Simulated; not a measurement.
The calculation used DFT PBE, scalar-relativistic, plane waves, PAW. All cells share a 420 eV cutoff and Γ-centred k meshes spaced about 0.3 Å⁻¹ or finer (0.25 for metals, 2π included). No spin polarisation in the final relaxations.

These are static total energies at zero pressure. All come from trial cells, and lower structures may exist.

Question: Which of these relaxed structures of Li2ScS2 is the lowest in energy?
A.

Space group P-3m1 (No. 164). a = 3.810 Å, b = 3.810 Å, c = 6.436 Å, α = 90.00°, β = 90.00°, γ = 120.00°
| atom | site | symmetry | x | y | z |
| --- | --- | --- | --- | --- | --- |
| Li | 2d | 3m. | 0.3333 | 0.6667 | 0.6326 |
| Sc | 1a | -3m. | 0.0000 | 0.0000 | 0.0000 |
| S | 2d | 3m. | 0.3333 | 0.6667 | 0.2389 |

B.

Space group R-3m:H (No. 166). a = 3.679 Å, b = 3.679 Å, c = 26.957 Å, α = 90.00°, β = 90.00°, γ = 120.00°
```json
{"atom": "Li", "site": "6c", "symmetry": "3m", "x": "0.6667", "y": "0.3333", "z": "0.7642"}
{"atom": "Sc", "site": "3a", "symmetry": "-3m", "x": "0.0000", "y": "0.0000", "z": "0.0000"}
{"atom": "S", "site": "6c", "symmetry": "3m", "x": "0.3333", "y": "0.6667", "z": "0.9429"}
```

C.

Space group Immm (No. 71). a = 3.660 Å, b = 4.529 Å, c = 12.134 Å, α = 90.00°, β = 90.00°, γ = 90.00°
| atom | site | symmetry | x | y | z |
| --- | --- | --- | --- | --- | --- |
| Li | 4i | mm2 | 0.0000 | 0.0000 | 0.7851 |
| Sc | 2c | mmm | 0.5000 | 0.5000 | 0.0000 |
| S | 4j | mm2 | 0.0000 | 0.5000 | 0.8543 |

D.

Space group R-3m:H (No. 166). a = 3.680 Å, b = 3.680 Å, c = 20.898 Å, α = 90.00°, β = 90.00°, γ = 120.00°
```
atom  site  symmetry       x       y       z
  Li    6c        3m  0.6667  0.3333  0.7024
  Sc    3b       -3m  0.6667  0.3333  0.8333
   S    6c        3m  0.3333  0.6667  0.9117
```

Answer: A. It has space group P-3m1 (No. 164); the next, B, with space group R-3m (No. 166), lies 60 meV/atom higher. Counting S atoms around Li and Sc (those within 1.25 times the shortest such distance or 1.15 times the sum of covalent radii), the lowest has Li 4, Sc 6 and the next has Li 3, Sc 6.

No dispersion correction is applied, so the spacing and binding between layers, chains or molecules are poorly described (R-3m at 21.1 Å³/atom), and this can change margins and order among such cells. In P-3m1, R-3m at 21.1 Å³/atom, R-3m at 16.3 Å³/atom, Immm an odd number of electrons in the primitive cell allows no gap without spin; a larger cell or a magnetic state could open one. A magnetic state wasn't ruled out in cells without spin, among them P-3m1. Cells relaxed within their symmetry can be saddle points. Some candidate types were left out of the draw beforehand, so a known form may be missing.

Timing: 8 of the runs behind this (PBE cell relaxation; inputs of 5 atoms) needed 13 s to 2 min of wall time each (median 34 s), on one thread of Intel Xeon Platinum 8375C (Ice Lake). Launch command: `dft run input.yaml --threads 1 --pin off --max-ram 2560MiB --backend cpu --events-out ev --progress --plain --runs-dir out`. The hosts were shared, and the program was a development build.
